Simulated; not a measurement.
## LaSb (zincblende): gap against strain (uniaxial along z, other directions held)

LaSb in the zincblende structure, relaxed with r2SCAN in a PAW code, then strained (uniaxial along z, other directions held; changes of length per length, axes as in the cell below) with the atoms relaxed again within the symmetry that is left. Space group F-43m (No. 216), cubic; conventional cell a = 7.274 Å, 48.11 Å³ an atom. La is surrounded by 4 Sb at 3.15 Å; Sb is surrounded by 4 La at 3.15 Å. These are computed values for a spin-unpolarised cell that may be hypothetical; none is a measurement.

```xyz
2
Lattice="0.0000 3.6370 3.6370 3.6370 0.0000 3.6370 3.6370 3.6370 0.0000" Properties=species:S:1:pos:R:3 pbc="T T T"
La    0.0000    0.0000    0.0000
Sb    1.8185    1.8185    1.8185
```

Gaps are the least over each mesh (HSE06 4×4×4 when unstrained) and the special points, which keep their unstrained names; stress is the change from the unstrained cell, compression positive.

| strain (%) | gap, HSE06 (eV) | edges, HSE06 | stress along the strain, r2SCAN (GPa) | energy rise, r2SCAN (meV/atom) |
| --- | --- | --- | --- | --- |
| -3.34 | 1.738 | W | +1.18 | 6.3 |
| -3.04 | 1.746 | W | – | – |
| -0.49 | 1.821 | W | +0.18 | 0.2 |
| 0.0 | 1.837 | W | 0.00 | 0.0 |

Spin-orbit coupling is left out, which matters wherever the heavy atoms make up the band edges.

The meshes of the hybrids are coarse, so their gaps aren't converged to the digits shown.

Wall time of the runs with 2 atoms in the input: r2SCAN single point (3 runs), 4.1 to 6.8 s each; HSE06 single point (4 runs), 33 to 67 s each. They ran on 4 threads of AMD EPYC (Zen 3) or Intel Xeon Platinum 8259CL (Skylake/Cascade Lake), where recorded. This isn't a like-for-like benchmark. Some hosts were shared, and the program was a development build.
